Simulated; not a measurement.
The calculation used DFT PBE, scalar-relativistic, plane waves, PAW. All cells share a 420 eV cutoff and Γ-centred k meshes spaced at most about 0.3 Å⁻¹ (about 0.25 or finer for metals, 2π included). No spin polarisation in the final relaxations.

Temperature and zero-point effects are left out. All come from trial cells, and lower structures may exist.

Task: These unrelaxed guesses for MoW3 are each relaxed within their symmetry. Order them by the energy at which they end, lowest first.
A.

```
Mo W
1.0
     4.44646    0.00000    0.00000
     0.00000    4.44646    0.00000
     0.00000    0.00000    4.44646
Mo W
1 3
Direct
  0.00000 0.00000 0.00000
  0.50000 0.50000 0.00000
  0.00000 0.50000 0.50000
  0.50000 0.00000 0.50000
```

B.

```
Mo W
1.0
     5.77367    0.00000    0.00000
    -2.88683    5.00014    0.00000
     0.00000    0.00000    5.05300
Mo W
2 6
Cartesian
  0.0000 0.0000 2.5265
  0.0000 0.0000 0.0000
  -1.9557 3.3873 3.7898
  1.8624 0.0000 1.2633
  1.9557 3.3873 1.2633
  0.9312 1.6129 3.7898
  3.9113 0.0000 3.7898
  -0.9312 1.6129 1.2633
```

C.

```
Mo W
1.0
     0.00000    3.18019    3.18019
     3.18019    0.00000    3.18019
     3.18019    3.18019    0.00000
Mo W
1 3
Direct
  0.50000 0.50000 0.50000
  0.75000 0.75000 0.75000
  0.25000 0.25000 0.25000
  0.00000 0.00000 0.00000
```

Result: C (ends in Fm-3m, BiF3 (D0_3) type, 0 meV/atom), A (ends in Pm-3m, Cu3Au (L1_2) type, 0.48 eV/atom), B (ends in P6/mmm, 0.54 eV/atom).

Spin–orbit coupling, which can matter for W, is left out. Cells relaxed within their symmetry can be saddle points. Some candidate types were left out of the draw beforehand, so a known form may be missing.

Run times: 3 of the runs behind this (PBE cell relaxation; inputs of 4 atoms) needed 38 s to 2.4 min of wall time each, on one thread of Arm Neoverse V1. Launch command: `dft run input.yaml --threads 1 --pin off --max-ram 2560MiB --backend cpu --events-out ev --progress --plain --runs-dir out`. The hosts were shared with other jobs. The program was a development build.
